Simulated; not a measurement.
Input

```yaml
crystal:
  lattice:
    - [2.7797983916, 0.0, 0.0]
    - [-1.3898991958, 2.4073760246, 0.0]
    - [0.0, 0.0, 9.1666220305]
  atoms:
    - { symbol: Pd, position: [1.0, 1.0, 0.0] }
    - { symbol: Pd, position: [1.0, 0.0, 0.5] }
    - { symbol: Pd, position: [0.3333333333, 0.6666666667, 0.25] }
    - { symbol: Pd, position: [0.6666666667, 0.3333333333, 0.75] }
hamiltonian:
  xc: lda
  pseudopotentials:
    kind: paw
    paw:
      Pd: "pseudopotentials/Pd.paw"
basis:
  ecutwfc: 420
  fft_grid_basis: typed
kpoints:
  mp_grid: { grid: [15, 15, 4], shift: [0, 0, 0] }
magnetization:
  spin_polarized: false
scf:
  occupations: { method: fermi_dirac, width: 0.1 }
  lower_state_search: "off"
output:
  stress: true
```

and its output:

```
Warning: the record states the generating functional pbe (its physics header spells it `PBE`), which answers neither for hamiltonian.xc's functional nor for the lda family's — results may be inconsistent (PPs are generated against a specific XC)
Engine: dft, x86_64-unknown-linux-gnu
Pseudopotentials: kind: paw
Pseudopotential: Pd, paw, valence charge 18, recommended cutoff 420 eV (normal) 
Functional definition: SPW92
  exchange = slater_x
  correlation = pw_c
Crystal: 4 atoms, lattice volume = 61.343 Å³
Basis set: ecut = 420 eV, 1195 PW (Γ)
Bands: 41, of which v1, the nominal top of the filled ones, is band 36 counted from 1 (35 counted from 0)
Symmetry: 24 space group operations
Space group: P63/mmc (ITA 194), of the structure as read, at distance tolerance 3.9e-5 Å
k-points: 81 of 900
Non-local potential: Pd, projectors of the file, l = 0: 2, l = 1: 2, l = 2: 2, l = 3: 1
PAW form: soft (Blöchl's): semilocal exchange-correlation on the pseudo side does not see the compensation charge
PAW frozen core: Pd, regenerated for the run's functional, and the local potential with it (the file was generated under x = pbe(κ = 0.804, μ = 0.2195149727645171), c = pbe(β = 0.06672455060314922))
PAW one-centre angular grid: Pd, 590 points (default); XC on 64 Gauss nodes
Initial density: superposition of atomic densities (neutral atoms: chi_scale 0, normalization atom), corrected by the library's trained network
Initial wavefunctions: pseudopotential atomic-orbital guess
Functional: x = slater, c = lda
SCF iter   1: F=—  HF=-27378.217201 eV  |F-HF|=—  |Δ(HF+E_count)|=         —  Δρ=1.33e-2  dr2=8.97e-2  ethr=1.77e-3  ⟨swp⟩=5.3  Hψ=11776  notcnv=0
SCF iter   2: F=—  HF=-27378.198395 eV  |F-HF|=—  |Δ(HF+E_count)|=   1.88e-2  Δρ=5.42e-3  dr2=1.40e-2  ethr=1.25e-4  ⟨swp⟩=2.2  Hψ=5537  notcnv=0
SCF iter   3: F=—  HF=-27378.194799 eV  |F-HF|=—  |Δ(HF+E_count)|=   3.60e-3  Δρ=9.16e-4  dr2=3.87e-4  ethr=1.95e-5  ⟨swp⟩=2.0  Hψ=4389  notcnv=0
SCF iter   4: F=—  HF=-27378.194743 eV  |F-HF|=—  |Δ(HF+E_count)|=   5.54e-5  Δρ=1.47e-4  dr2=1.98e-5  ethr=5.37e-7  ⟨swp⟩=2.5  Hψ=5444  notcnv=0
SCF iter   5: F=—  HF=-27378.194740 eV  |F-HF|=—  |Δ(HF+E_count)|=   3.61e-6  Δρ=4.31e-5  dr2=2.78e-6  ethr=2.75e-8  ⟨swp⟩=1.4  Hψ=4071  notcnv=0
SCF iter   6: F=-27378.194740 eV  HF=-27378.194740 eV  |F-HF|=4.24e-8  |Δ(HF+E_count)|=   2.31e-7  Δρ=1.37e-5  dr2=7.09e-8  ethr=1.39e-10  ⟨swp⟩=3.0  Hψ=11602  notcnv=0
SCF 1 converged in 6 iterations: F = -27378.194740 eV  dr2 = 7.09e-8
SCF converged after 6 iterations
Free energy (F): -27378.194740 eV
Harris-Foulkes:  -27378.194740 eV  (|F-HF|=4.24e-8)
Internal energy: -27377.929130 eV  (E = F + TS)
E sigma→0 (E₀):  -27378.061935 eV
Entropy (-TS):   -0.265609 eV (-66.402 meV/atom)
Fermi energy:    18.475687 eV
--- Per-component energies (eV) ---
  E_band       = -631.943441
  E_kinetic    = 2049.200388
  E_local      = -7226.786401  (includes V_loc(G=0)·N_el)
  E_nonlocal   = 891.912899
  E_hartree    = 2911.432741
  E_xc         = -668.603721
  E_vxc        = -842.556650  (∫ρ·V_xc dr)
  E_paw        = -14490.610007  (= ΣΔE_a)
  E_vpaw       = -1326.589953  (= ΣTr[D̂ρ^β])
  E_aug_tail   = 0.000797  (compensation charges beyond the density's cutoff)
  E_ewald      = -10847.198761
  E_core_change = 2.722935  (= ΣΔE_core)
  E_smearing   = -0.265609  (= −TS)
  E_closure    = 0.000000  (closes the sum)
  Σ components = -27378.194740   (vs F -27378.194740, Δ=0.00e0)
--- Stress (GPa, compression-positive) ---
      -14.013039      -0.000000       0.000000
        0.000000     -14.013039       0.000000
        0.000000       0.000000     -14.043924
  P = ⅓ Tr σ = -14.0233 GPa (-140.233 kbar)
```

The run behind this (4 atoms in its input) took 1.9 s of wall time on 2 threads of Intel Xeon 6975P-C (Granite Rapids). The host was shared, and the program was a development build.
